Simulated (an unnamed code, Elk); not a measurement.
Core holes on Ba in elemental Ba

```xyz
2
Lattice="5.0250 0.0000 0.0000 0.0000 5.0250 0.0000 0.0000 0.0000 5.0250" Properties=species:S:1:pos:R:3 pbc="T T T"
Ba    0.0000    0.0000    0.0000
Ba    2.5125    2.5125    2.5125
```

The cell is held at a set volume and isn't relaxed, so it needn't be at zero pressure.

All numbers are PBE results (scalar-relativistic) from Elk 11.2.3 (with local patches), with a Γ-centred 5×5×5 k mesh, Fermi–Dirac smearing of 0.082 eV, R·Kmax = 7, lmax = 8, sphere radii Ba 3.08 bohr, no spin polarisation. Methods: all-electron APW+lo with Dirac cores.

Spin–orbit coupling is left out of the bands (the Dirac cores keep it), which matters for the heavy atoms. Elk's basis wasn't converged run by run.

Part or all of an electron is taken from a core state of atom 1 (Ba) and put into the lowest empty bands, so the cell stays neutral. The hole repeats at 5.0 Å and is shared by both spins, which makes its energy higher than that of a spin-polarised hole, most of all for deep s shells.

```csv
hole,ground-state level below the Fermi level (eV),ΔE per electron (eV),level below the new Fermi level (eV),valence charge drawn into the sphere (e)
0.50 in 3p3/2,1019.95,1029.73,1039.70,?
1.00 in 3p3/2,1019.95,1039.07,1055.63,?
```

(1) Give the missing entry: row "0.50 in 3p3/2", column "valence charge drawn into the sphere (e)".

(2) What belongs in the row "1.00 in 3p3/2", column "valence charge drawn into the sphere (e)"?

(3) Which two entries should agree by Slater's transition-state argument, and do they?

(4) What does the unnamed code give on PAW files with a hole dataset, in the same cell and mesh (cutoff 420 eV, files made under PBE, valence with spin)?

Results:

(1) 0.338.

(2) 0.832.

(3) The level at half a hole and the energy of the whole hole: 1039.70 against 1039.07 eV, a difference of 0.63 eV. The whole hole costs 19.1 eV more than the depth of the ground-state level.

(4) 3d 780.19 eV, 2p 5356.31 eV, 3p 1062.92 eV. For p, d and f shells these are weighted means of the spin–orbit lines, which lie above the line of higher j. The two programs treat the hole's spin and the core's relativity in different ways, so their absolute values needn't agree.

Wall times with 2 atoms in the input: unnamed code (2 runs), 16 to 27 s each. They ran on one thread of Arm Neoverse V1. The hosts were shared, so the times are rough. The unnamed code was a development build.
